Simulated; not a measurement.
Recipe of this trial structure of P2O5: 5-connected net, bridging atoms on its edges (P6/mmm, No. 191). The dimensions are guesses.

```cif
data_structure
_symmetry_space_group_name_H-M 'P6/mmm'
_symmetry_Int_Tables_number 191
_cell_length_a 5.5666
_cell_length_b 5.5666
_cell_length_c 3.3499
_cell_angle_alpha 90.000
_cell_angle_beta 90.000
_cell_angle_gamma 120.000
_cell_volume 89.89
loop_
_atom_site_label
_atom_site_type_symbol
_atom_site_symmetry_multiplicity
_atom_site_Wyckoff_symbol
_atom_site_fract_x
_atom_site_fract_y
_atom_site_fract_z
_atom_site_occupancy
P1 P 2 d 0.33333 0.66667 0.50000 1
O1 O 2 c 0.33333 0.66667 0.00000 1
O2 O 3 g 0.00000 0.50000 0.50000 1
```

All numbers below come from DFT PBE, scalar-relativistic, plane waves, PAW. Cutoff 420 eV, Gaussian smearing, Γ-centred meshes. Cell and atoms relax first on a coarse mesh and then on a converged one. In between, the cell is made exact in the group found at 0.06 Å. The steps can't lower the symmetry of their start. No spin polarisation.

A guess keeps its type if space group and coordination stay and the shape of the cell changes little (axis ratios within about 15 %, angles within 6°); the volume may change.

Q: Does this structure survive the relaxation?

A: It keeps its type. The symmetry stays P6/mmm (No. 191). The volume per atom shrinks by 2.3 %, from 12.8 to 12.5 Å³. The shortest distance stays 1.61 Å (P–O). The ratio c/a of the conventional cell changes by a factor of 0.98. Counting neighbours within 15 % of an atom's shortest distance, the start has O 2, P 5 and the end O 2, P 5.

Energies over the elements count from the elements' standard structures at the same level (O₂ as a molecule), with no fitted energy shifts. The references include black phosphorus.

Q: At what energy does it end?

A: −1.449 eV/atom. Whether it is stable depends on the other phases of the system, which aren't compared here.

The last run used a 6×6×8 mesh (in the run's order of axes) for its 7-atom cell and Gaussian smearing of 0.02 eV. The reference form of P is held partly by dispersion forces, which this level lacks. A structure relaxed within its symmetry needn't be a true minimum.

Wall time of the runs with 7 atoms in the input, where recorded: PBE single point, 3.8 s; PBE cell relaxation (2 runs), 19 s each. They ran on one thread of Arm Neoverse V2. Launch command: `dft run input.yaml --threads 1 --pin off --max-ram 2048MiB --backend cpu --events-out ev --progress --plain --runs-dir out`. Each time covers all that its run computed. The hosts were shared, so the times are rough. The program was a development build.
